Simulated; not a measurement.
input.yaml

```yaml
crystal:
  lattice:
    - [0.0, 1.752417899, 1.752417899]
    - [1.752417899, 0.0, 1.752417899]
    - [1.752417899, 1.752417899, 0.0]
  atoms:
    - { symbol: Ni, position: [0.0, 0.0, 0.0] }
hamiltonian:
  xc: pbesol
  pseudopotentials:
    kind: paw
    paw:
      Ni: "pseudopotentials/Ni.paw"
basis:
  ecutwfc: 420
  fft_grid_basis: typed
kpoints:
  mp_grid: { grid: [26, 26, 26], shift: [0, 0, 0] }
magnetization:
  spin_polarized: false
scf:
  occupations: { method: fermi_dirac, width: 0.1 }
output:
  stress: true
```

and its output:

```
Warning: the record states the generating functional pbe (its physics header spells it `PBE`), which answers neither for hamiltonian.xc's functional nor for the pbesol family's — results may be inconsistent (PPs are generated against a specific XC)
Engine: dft, x86_64-unknown-linux-gnu
Pseudopotentials: kind: paw
Pseudopotential: Ni, paw, valence charge 18, recommended cutoff 420 eV (normal) 
Functional definition: PBEsol
  exchange = pbesol_x
  correlation = pbesol_c
Crystal: 1 atoms, lattice volume = 10.763 Å³
Basis set: ecut = 420 eV, 181 PW (Γ)
Bands: 13, of which v1, the nominal top of the filled ones, is band 9 counted from 1 (8 counted from 0)
Symmetry: 48 space group operations
Space group: Fm-3m (ITA 225), of the structure as read, at distance tolerance 2.2e-5 Å
k-points: 511 of 17576
Non-local potential: Ni, projectors of the file, l = 0: 3, l = 1: 2, l = 2: 3, l = 3: 1
PAW form: soft (Blöchl's): semilocal exchange-correlation on the pseudo side does not see the compensation charge
PAW frozen core: Ni, regenerated for the run's functional, and the local potential with it (the file was generated under x = pbe(κ = 0.804, μ = 0.2195149727645171), c = pbe(β = 0.06672455060314922))
PAW one-centre angular grid: Ni, 590 points (default); XC on 64 Gauss nodes
Initial density: superposition of atomic densities (neutral atoms: chi_scale 0, normalization atom), corrected by the library's trained network
Initial wavefunctions: pseudopotential atomic-orbital guess
Functional: x = pbesol(κ = 0.804, μ = 0.12345679012345678), c = pbesol(β = 0.046)
SCF iter   1: F=—  HF=-5804.966649 eV  |F-HF|=—  |Δ(HF+E_count)|=         —  Δρ=2.57e-2  dr2=3.75e-2  ethr=1.77e-3  ⟨swp⟩=5.2  Hψ=35162  notcnv=0
SCF iter   2: F=—  HF=-5804.958843 eV  |F-HF|=—  |Δ(HF+E_count)|=   7.81e-3  Δρ=3.38e-3  dr2=6.39e-4  ethr=2.08e-4  ⟨swp⟩=2.0  Hψ=12447  notcnv=0
SCF iter   3: F=—  HF=-5804.958843 eV  |F-HF|=—  |Δ(HF+E_count)|=   8.97e-8  Δρ=7.03e-4  dr2=2.26e-5  ethr=3.55e-6  ⟨swp⟩=1.5  Hψ=7983  notcnv=0
SCF iter   4: F=—  HF=-5804.958863 eV  |F-HF|=—  |Δ(HF+E_count)|=   2.03e-5  Δρ=4.43e-5  dr2=1.10e-7  ethr=1.25e-7  ⟨swp⟩=2.1  Hψ=9187  notcnv=0
iter 5 did not close the SCF: its close was put off for the readings that it lacked (scf_convergence_deferred on its scf_iter line)
SCF iter   5: F=-5804.958863 eV  HF=-5804.958863 eV  |F-HF|=4.18e-10  |Δ(HF+E_count)|=   1.26e-8  Δρ=5.32e-6  dr2=1.72e-9  ethr=6.09e-10  ⟨swp⟩=1.8  Hψ=8489  notcnv=0
SCF iter   6: F=-5804.958863 eV  HF=-5804.958863 eV  |F-HF|=0.00e0  |Δ(HF+E_count)|=  5.77e-10  Δρ=5.09e-7  dr2=1.42e-11  ethr=9.55e-12  ⟨swp⟩=2.0  Hψ=20261  notcnv=0
SCF 1 converged in 6 iterations: F = -5804.958863 eV  dr2 = 1.42e-11
SCF converged after 6 iterations
Free energy (F): -5804.958863 eV
Harris-Foulkes:  -5804.958863 eV  (|F-HF|=0.00e0)
Internal energy: -5804.871051 eV  (E = F + TS)
E sigma→0 (E₀):  -5804.914957 eV
Entropy (-TS):   -0.087812 eV (-87.812 meV/atom)
Fermi energy:    18.081909 eV
--- Per-component energies (eV) ---
  E_band       = -281.523262
  E_kinetic    = 282.636993
  E_local      = -3418.532313  (includes V_loc(G=0)·N_el)
  E_nonlocal   = 636.410575
  E_hartree    = 1425.123814
  E_xc         = -84.480475
  E_vxc        = -109.332525  (∫ρ·V_xc dr)
  E_paw        = -1594.642854  (= ΣΔE_a)
  E_vpaw       = -522.953848  (= ΣTr[D̂ρ^β])
  E_aug_tail   = 0.000514  (compensation charges beyond the density's cutoff)
  E_ewald      = -3051.584594
  E_core_change = 0.197289  (= ΣΔE_core)
  E_smearing   = -0.087812  (= −TS)
  E_closure    = 0.000000  (closes the sum)
  Σ components = -5804.958863   (vs F -5804.958863, Δ=0.00e0)
--- Stress (GPa, compression-positive) ---
       -8.206863       0.000000       0.000000
        0.000000      -8.206863      -0.000000
        0.000000      -0.000000      -8.206863
  P = ⅓ Tr σ = -8.2069 GPa (-82.069 kbar)
```

Timing: the PBEsol equation of state behind this needed 5 s of wall time on one thread (processor not recorded). The program was a development build.
